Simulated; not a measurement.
A single-point calculation of MoSSe (Janus 1T monolayer) with a plane-wave code, at the level LDA. The cell was relaxed beforehand with r2SCAN.

```yaml
crystal:
  lattice:
    - [3.2525386376, 0.0, 0.0]
    - [-1.6262693188, 2.816781087, 0.0]
    - [0.0, 0.0, 30.2913619384]
  atoms:
    - { symbol: Mo, position: [0.0, 0.0, 0.299619772] }
    - { symbol: S, position: [0.3333333333, 0.6666666667, 0.349539633] }
    - { symbol: Se, position: [0.6666666667, 0.3333333333, 0.2421838122] }
  periodic: [true, true, false]
kpoints:
  mp_grid: { grid: [12, 12, 1] }
  band_path:
    path:
      - [0.0, 0.0, 0.0]
      - [0.5, 0.0, 0.0]
      - [0.3333333333, 0.3333333333, 0.0]
      - [0.2, 0.2, 0.0]
      - [0.3, 0.3, 0.0]
    npoints: 1
hamiltonian:
  xc: lda
scf:
  occupations: { method: fermi_dirac, width: 0.02 }
  n_extra_bands: 4
output:
  forces: true
  stress: true
  eigenvalues: true
```

In the abridged output below, numbers in square brackets stand for lines, or ends of lines, that were taken out.
```
Functional definition: SPW92
Crystal: 3 atoms, lattice volume = 277.520 Å³
Basis set: ecut = 420 eV, 5537 PW (Γ)
Bands: 22, of which v1, the nominal top of the filled ones, is band 18 counted from 1 (17 counted from 0)
Symmetry: 6 space group operations
Space group: P3m1 (ITA 156)
k-points: 19 of 144 (time reversal used)
SCF 1 converged in 7 iterations: F = -11097.258252 eV  dr2 = 1.04e-8
NSCF: frozen V_eff on 5 k-points
Free energy (F): -11097.258252 eV
Internal energy: -11097.256767 eV  (E = F + TS)
E sigma→0 (E₀):  -11097.257510 eV
Entropy (-TS):   -0.001485 eV (-0.495 meV/atom)
[1]
--- Per-component energies (eV) ---
  E_band       = -1107.758719
  E_kinetic    = 667.201999
  E_local      = -81226.246439
  E_nonlocal   = -411.371255
  E_hartree    = 40108.474594
  E_xc         = -381.950343
  E_vxc        = -414.463429
  E_paw        = -5485.354182
  E_vpaw       = 60.169536
  E_ewald      = 35629.146063
  E_core_change = 2.843376
  E_smearing   = -0.001485
--- Forces (eV/Å), atoms counted from 1 ---
[2]
--- 2D stress c σ (N/m, compression-positive) ---
[3]
--- Band table (eV; the first three rows and the last of 19) ---
[4]
```

The rows of the band table are 0: (0, 0, 0) = Γ, 1: (0, 0.083, 0), 2: (0, 1/6, 0), 18: (1/3, 1/3, 0) = K.

Question: What stood in the gaps? They hold the forces, the Fermi energy and the band table, the stress.

Answer:
```
[1]
Fermi energy:    -5.001201 eV
[2]
  atom   1  Mo      0.00000      0.00000      0.07837
  atom   2  S       0.00000      0.00000    -0.35673
  atom   3  Se      0.00000      0.00000      0.27854
[3]
       -4.467536       0.000000       0.000000
        0.000000      -4.467536       0.000000
        0.000000       0.000000       0.000000
  P = ½ c Tr σ = -4.4675 N/m
[4]
  k-point 0: bands = […, -8.7746, -8.7746, -8.1182, -5.9768, -5.9768, -5.9159, -4.9306, -4.9306, -1.8109, -1.8109]
  k-point 1: bands = […, -9.2149, -8.7219, -7.7668, -6.5091, -6.2606, -5.9481, -4.8701, -4.6731, -2.2638, -1.8861]
  k-point 2: bands = […, -9.7932, -8.6199, -7.8851, -7.3015, -6.6549, -6.0659, -4.7737, -4.3534, -2.8361, -1.9895]
  k-point 18: bands = […, -10.5216, -10.4264, -8.8472, -8.8130, -8.7910, -4.7734, -4.6151, -4.4041, -2.0735, -2.0068]
```
Only the leading digits can be foreseen; the rest is this run's record.

No spin polarisation. The prototype was imposed, so other structures may be more stable.

The runs are scalar-relativistic, without spin-orbit coupling.

Where bands overlap, v1 and c1 are numbered by the electron count and aren't everywhere filled or empty.

Overlapping bands make a metal at that level, for which these meshes are coarse; small forces, stresses and energy differences are uncertain. A small overlap in a semilocal functional can be an artefact that a hybrid or GW lifts.
